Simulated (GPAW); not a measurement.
Input of a GPAW 26.7.0 run:

Contents of run.py:

```python
from ase import Atoms
from ase.dft.bandgap import bandgap
from ase.io import write
from ase.units import Bohr, GPa
from gpaw import GPAW, PW
from gpaw.elf import elf_from_dft_calculation

atoms = Atoms(['Ti', 'Te'],
              cell=[[0.0, 3.31059896, 3.31059896],
                    [3.31059896, 0.0, 3.31059896],
                    [3.31059896, 3.31059896, 0.0]],
              scaled_positions=[[0.0, 0.0, 0.0],
                                [0.25, 0.25, 0.25]],
              pbc=True)

calc = GPAW(mode=PW(600),
            xc='PBE',
            kpts={'size': (7, 7, 7), 'gamma': True},
            occupations={'name': 'fermi-dirac', 'width': 0.05},
            nbands=19,
            convergence={'density': 1e-05, 'energy': 1e-05},
            maxiter=150,
            txt='gpaw.txt')
atoms.calc = calc
energy = atoms.get_potential_energy()
forces = atoms.get_forces()
stress = atoms.get_stress()
calc.write('gs.gpw')
write('result.traj', atoms)
print(f'Energy: {energy:.6f} eV')
print('Forces (eV/A):')
print(forces.round(4))
print('Stress (GPa):', (stress / GPa).round(3))
print('Fermi level:', round(calc.get_fermi_level(), 4), 'eV')
print(f'Gap: {bandgap(calc)[0]:.4f} eV, direct: {bandgap(calc, direct=True)[0]:.4f} eV')

# fields on the real-space grid
write('density.cube', atoms, data=calc.get_pseudo_density() * Bohr**3)
write('potential.cube', atoms, data=calc.get_electrostatic_potential())
write('elf.cube', atoms, data=elf_from_dft_calculation(calc).data)
```

Potentials or basis: GPAW PAW data sets (gpaw-data 1.2.1), pw.

Command:

```bash
$ OMP_NUM_THREADS=1 python run.py
```

Question: Estimate the pressure.

Answer: -6.5 GPa.

Question: Predict the band gap on the k mesh.

Answer: None (metal or under the smearing width).

The run has no spin-orbit coupling, so splittings on Te are missing.

Timing: the PBE single point behind this (2 atoms in its input) needed 23 s of wall time on one thread of Arm Neoverse V1. The host was shared with other jobs.
